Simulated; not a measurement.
Theory: DFT PBE, scalar-relativistic, plane waves, PAW. All cells share a 420 eV cutoff and Γ-centred k meshes spaced at most about 0.3 Å⁻¹ (about 0.25 or finer for metals, 2π included). No spin polarisation.

All energies are static (0 K, no zero-point motion).

Two relaxed structures of Ga₆GeTe:

A.

```
CELL_PARAMETERS angstrom
5.27144 0.00000 0.00000
-2.63243 5.72217 0.00000
-2.47378 -1.40428 5.83593
ATOMIC_POSITIONS crystal
Ga 0.22710 0.45509 0.98352
Ga 0.56012 0.94960 0.20303
Ga 0.66384 0.76275 0.55591
Ga 0.41946 0.04935 0.79636
Ga 0.34728 0.23799 0.44362
Ga 0.78770 0.54480 0.01720
Ge 0.98887 0.00001 0.99980
Te 0.00563 0.50042 0.50056
```

B.

```
CELL_PARAMETERS angstrom
6.12742 0.00000 0.00000
-3.06371 5.30650 0.00000
0.00000 0.00000 5.26606
ATOMIC_POSITIONS crystal
Ga 0.32919 0.16460 0.50000
Ga 0.83540 0.16460 0.50000
Ga 0.83540 0.67081 0.50000
Ga 0.99481 0.49740 0.00000
Ga 0.50260 0.49740 0.00000
Ga 0.50260 0.00519 0.00000
Ge 0.00000 0.00000 0.00000
Te 0.33333 0.66667 0.50000
```

Question: Which form is favoured at zero pressure, and by what margin per atom?

Answer: A is lower, by 59 meV/atom. A has space group P1 (No. 1), 22.0 Å³/atom and no gap on its mesh; B has space group P-6m2 (No. 187), 21.4 Å³/atom and no gap. Counting Ga atoms around Ge and Te (those within 1.25 times the shortest such distance or 1.15 times the sum of covalent radii, 1.27 where that leaves under three; the shortest distance is added where it exceeds 1.18 times the sum of covalent radii), A has Ge 8, Te 8 and B has Ge 12 from 3.1 Å, Te 12. Even the lower one lies +0.03 eV/atom against the reference forms of the elements (uncorrected), so neither is stable at this level. Origin: A, invented, then shaken at random and relaxed again; B, invented.

These runs have no spin–orbit coupling, which can matter for Te. Cells relaxed within their symmetry can be saddle points.
